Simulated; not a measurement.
This input for EuF2 in the MoSi2-type structure was spoiled on purpose:

```yaml
crystal:
  lattice:
    - [-1.6978100393, 1.6978100393, 3.7283860765]
    - [1.6978100393, -1.6978100393, 3.7283860765]
    - [1.6978100393, 1.6978100393, -3.7283860765]
  atoms:
    - { symbol: Eu, position: [0.0, 0.0, 0.0], spin: 7.0 }
    - { symbol: F, position: [0.3410199633, 0.3410199633, 0.0] }
    - { symbol: F, position: [0.6589800367, 0.6589800367, 0.0] }
basis:
  ecutwfc: 420
  ecutrho_ratio: 4
kpoints:
  mp_grid: { grid: [14, 14, 14] }
hamiltonian:
  xc: pbe
  hubbard: { sites: [{ species: Eu, l: f, u_eff: -5.0 }] }
scf:
  occupations: { method: gaussian, width: 0.05 }
  max_iter: 50
output:
  forces: true
  stress: true
magnetization:
  spin_polarized: true
```

Launched as:
```sh
dft run input.yaml --threads 2 --pin off --max-ram 2662MiB --backend cpu --events-out ev --progress --plain --runs-dir out
```

Task: What is wrong with it?

Result: A negative U, which rewards fractional, paired occupations and so kills the moment. Against the sound input: hamiltonian.hubbard: {"sites": [{"species": "Eu", "l": "f", "u_eff": -5.0}]} (the cap on iterations is only a precaution).

What the program printed:

```
SCF iter   1: F=—  HF=-10398.244715 eV  |F-HF|=—  |Δ(HF+E_count)|=         —  Δρ=7.63e-1 (↑6.93e-1 ↓7.63e-1)  dr2=4.91e0  dr2_m=2.08e2  M=-6.997 μB ∫|m|=7.002 μB
SCF iter   2: F=—  HF=-10392.595833 eV  |F-HF|=—  |Δ(HF+E_count)|=    5.65e0  Δρ=4.84e-1 (↑4.84e-1 ↓4.62e-1)  dr2=4.49e-1  dr2_m=8.81e1  M=-6.339 μB ∫|m|=6.408 μB
SCF iter   3: F=—  HF=-10390.462915 eV  |F-HF|=—  |Δ(HF+E_count)|=    2.13e0  Δρ=3.51e-1 (↑3.38e-1 ↓3.51e-1)  dr2=1.72e-1  dr2_m=4.67e1  M=-6.562 μB ∫|m|=6.585 μB
SCF iter   4: F=—  HF=-10382.209305 eV  |F-HF|=—  |Δ(HF+E_count)|=    8.25e0  Δρ=2.66e-2 (↑2.66e-2 ↓1.39e-2)  dr2=1.82e-1  dr2_m=1.17e-1  M=-6.716 μB ∫|m|=6.734 μB
SCF iter   5: F=—  HF=-10384.298634 eV  |F-HF|=—  |Δ(HF+E_count)|=    2.09e0  Δρ=1.03e-2 (↑9.99e-3 ↓1.03e-2)  dr2=1.04e-1  dr2_m=2.37e-3  M=-6.702 μB ∫|m|=6.746 μB
Mixer restart at iter 5: flushing history
spin-set hold released at iteration 5 (site moments contracting): the magnetisation degrees of freedom join the quasi-Newton model from the next iteration; the mixer history was flushed
SCF iter   6: F=—  HF=-10386.516685 eV  |F-HF|=—  |Δ(HF+E_count)|=    2.22e0  Δρ=7.47e-2 (↑6.52e-2 ↓7.47e-2)  dr2=5.67e-2  dr2_m=1.91e0  M=-5.753 μB ∫|m|=5.781 μB
...
SCF iter  47: F=—  HF=-10389.234836 eV  |F-HF|=—  |Δ(HF+E_count)|=   4.40e-5  Δρ=4.29e-4 (↑4.29e-4 ↓3.98e-4)  dr2=4.01e-5  dr2_m=5.63e-5  M=-0.007 μB ∫|m|=0.022 μB
SCF iter  48: F=—  HF=-10389.234894 eV  |F-HF|=—  |Δ(HF+E_count)|=   5.82e-5  Δρ=3.86e-4 (↑3.86e-4 ↓3.33e-4)  dr2=6.63e-5  dr2_m=1.78e-5  M=0.007 μB ∫|m|=0.010 μB
SCF iter  49: F=—  HF=-10389.235002 eV  |F-HF|=—  |Δ(HF+E_count)|=   1.08e-4  Δρ=9.09e-4 (↑8.33e-4 ↓9.09e-4)  dr2=2.73e-4  dr2_m=6.79e-5  M=0.021 μB ∫|m|=0.023 μB  recentre
SCF iter  50: F=—  HF=-10389.234926 eV  |F-HF|=—  |Δ(HF+E_count)|=   7.63e-5  Δρ=2.19e-4 (↑2.04e-4 ↓2.19e-4)  dr2=2.37e-5  dr2_m=7.80e-6  M=0.014 μB ∫|m|=0.016 μB
```

```
Error: did not converge after 50 iterations: onsite_residual = 5.56e-5 (threshold 1.00e-7), under the density mixer `msr1`, which `scf.mixing.algorithm: auto` chose by the deck's other keys (type `scf.mixing.algorithm: msr1` to keep it); raise `scf.max_iter`, which need not help a stalled SCF, or adjust the mixing (`scf.mixing`) or, under a smearing, its width (`scf.occupations.width`, in either direction: another width is another result); this SCF holds its density and magnetisation to the symmetry operations that it keeps, and cannot end on a state that breaks one of them: if the state sought breaks one, re-run with `crystal.symmetry.detect: false`, without `crystal.symmetry.time_reversal: true`, on a non-collinear deck whose state breaks time reversal, with `crystal.symmetry.time_reversal: false` beside it (there exact exchange or a DFT+U term alone can polarise the run; a magnetic state …
```

The run ended without convergence. Cost: 54 s on 2 threads of Arm Neoverse V2, with other jobs on the host, peak memory 0.65 GiB. The run before the change (PBE, 420 eV, 14×14×14 mesh) gave:

| run | P (GPa) | gap on the mesh (eV) | cell moment (μB) | largest force component (eV/Å) |
| --- | --- | --- | --- | --- |
| sound | 0.0 | metal | 7.00 | 0.000 |

The two runs also differ in their start: the sound one had the moments 7.40, 0.00, 0.00 μB typed, and went on from the state of an earlier run.

The start was a prototype's sites filled with these elements. The Crystallography Open Database lists the compound in space group Fm-3m, so this is a trial structure.

Of that run: Without a U or exact exchange the f states pile up at the Fermi level, so the metal found here may be the functional's error. The run wasn't fully tested for a lower electronic state.
